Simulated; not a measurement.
**Bi started on a Ca site and an O vacancy, 7.15 Å apart on the ideal sites in rocksalt CaO, 63 atoms, charge +1**

All numbers come from an electronic-structure code (PAW, plane waves, no spin–orbit coupling) at the single k point (¼, ¼, ¼) without its symmetry partners. The atoms were relaxed with PBEsol in a fixed cell; other functionals are single points on those atoms unless said otherwise. The valence top and gap of the host come from its small cell on a dense mesh, with the band extrema sought between the mesh points, lined up by the mean potential, PBEsol gap 3.54 eV, r²SCAN gap 4.19 eV. The charge correction uses an assumed dielectric constant of 11.9.

Cell: a = 9.535 Å, b = 9.535 Å, c = 9.535 Å, α = 90.00°, β = 90.00°, γ = 90.00°.

Nearest atoms after relaxation, from the placed atom (for vacancies from the middle of the vacant sites): O at 2.40 Å, O at 2.40 Å, O at 2.40 Å, O at 2.40 Å, O at 2.40 Å, O at 2.40 Å, Ca at 3.41 Å, Ca at 3.41 Å.

Chemical potentials μ are those of reference phases of the elements at zero temperature by the same functional (the usual solids, diamond for C, grey Sn, and the molecules H2, N2, O2, F2, Cl2, Br2 and S8).

| functional | E(defect) − E(host) − Σ nμ + q·E_VBM (eV) | monopole (eV) | alignment (eV) | formation energy at E_F = VBM (eV) | moment (μB) | wall time, shared host |
| --- | --- | --- | --- | --- | --- | --- |
| PBEsol | 9.14 | 0.18 | 0.03 | 9.35 | 0 (no spin) | 6 s on NVIDIA GB300 (relaxation) |

Estimate the formation energy and moment that r²SCAN gives on these atoms.

10.15 eV at E_F = VBM (9.94 eV before the monopole term 0.18 eV and the alignment 0.03 eV), moment 0 (no spin).

How does the monopole term follow by hand for this cubic cell?

q²·α·e²/(4πε₀)/(2εL) with the Madelung constant α = 2.837 and e²/4πε₀ = 14.40 eV·Å: 1 × 2.837 × 14.40 / (2 × 11.9 × 9.535) = 0.18 eV.

r²SCAN one-electron levels near the gap (the ten most localised at most), from the host's valence top, not corrected for the charge's images:

| level (eV) | spin | filling | atoms sharing it | element of the atom with most weight |
| --- | --- | --- | --- | --- |
| -0.30 | both | 2.00 | 21.2 | spread |
| -0.28 | both | 2.00 | 26.1 | spread |
| -0.16 | both | 2.00 | 27.1 | spread |
| -0.15 | both | 2.00 | 22.5 | spread |
| 0.60 | both | 2.00 | 9.1 | Bi |
| 3.51 | both | 2.00 | 8.2 | Ca |

All elements are taken at their own reference at once; growth conditions shift these energies, within the limits that competing phases set.

One k point and a cell of this size can leave errors of several tenths of an eV in such numbers.
